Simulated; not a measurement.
## Quantum confinement in hydrogen-ended wires of C

Calculated with an electronic-structure code (density functional theory, PAW, plane waves); no spin–orbit coupling unless a column names it. Atoms relaxed with PBEsol in boxes with about 10 Å of vacuum, surfaces ended by hydrogen without reconstruction; other functionals are single points on them.

```csv
formula,radius as cut (Å),PBEsol gap (eV),HSE06 gap (eV)
C34H26,4.2,3.30,4.13
C44H30,4.6,3.19,4.01
C45H28,4.6,3.05,3.88
C48H30,5.0,2.97,3.81
C90H42,6.7,2.72,3.48
```

**Question.** Estimate the row for C37H28.

**Answer.** The run gave: formula C37H28; radius as cut (Å) 4.2; PBEsol gap (eV) 3.40; HSE06 gap (eV) 4.22.

**Question.** How does the HSE06 gap change from the smallest to the largest?

**Answer.** From 4.13 eV at 34 core atoms to 3.48 eV at 90. In such wide-gap cores the lowest empty level tends to be a state of the hydrogen surface or the vacuum, so these gaps can lie under the crystal's own. These are gaps between one-electron levels; optical gaps lie lower by the binding of electron and hole.

The gap narrows from each radius to the next larger one in both functionals, as expected for confinement, but radius alone doesn't fix it. C37H28 has a wider gap than C34H26 at the same nominal 4.2 Å despite its extra carbon, so the trend fails as a strict function of atom count. The two wires cut at 4.6 Å also differ, probably through the shape of the cross-section and the arrangement of C–H bonds around it.

The filled edge is the likelier seat of the confinement: C–C bonding states of mainly p character rise in energy as they spread over a wider core. An empty level lying largely outside the carbon framework would respond less directly to core width. HSE06 widens every gap by a similar amount and keeps the order of the wires, so the size trend doesn't hinge on the choice between these functionals. Extrapolating the series to large radius, however, wouldn't yield the band gap of bulk diamond, because the narrowing leads away from that value, not towards it.

Time and hardware: 12 timed runs behind this (inputs of 60 to 132 atoms) took 6.7 s to 13 min of wall time each (median 2.6 min), on 7 to 8 threads of Arm Neoverse V2, plus one NVIDIA GB200 or GB300 GPU for 4 of the runs. Among them: PBEsol relaxation (4 runs, 73 to 132 atoms), 6.7 s to 3.1 min each on 7 to 8 threads, plus one NVIDIA GB200 or GB300 GPU for 2 of the runs; HSE06 single point (6 runs, 60 to 132 atoms), 26 s to 13 min each on 7 to 8 threads, plus one NVIDIA GB200 or GB300 GPU for 2 of the runs. The times give a sense of scale, and aren't a controlled comparison. The hosts were shared, so the times are rough. The program was a development build.
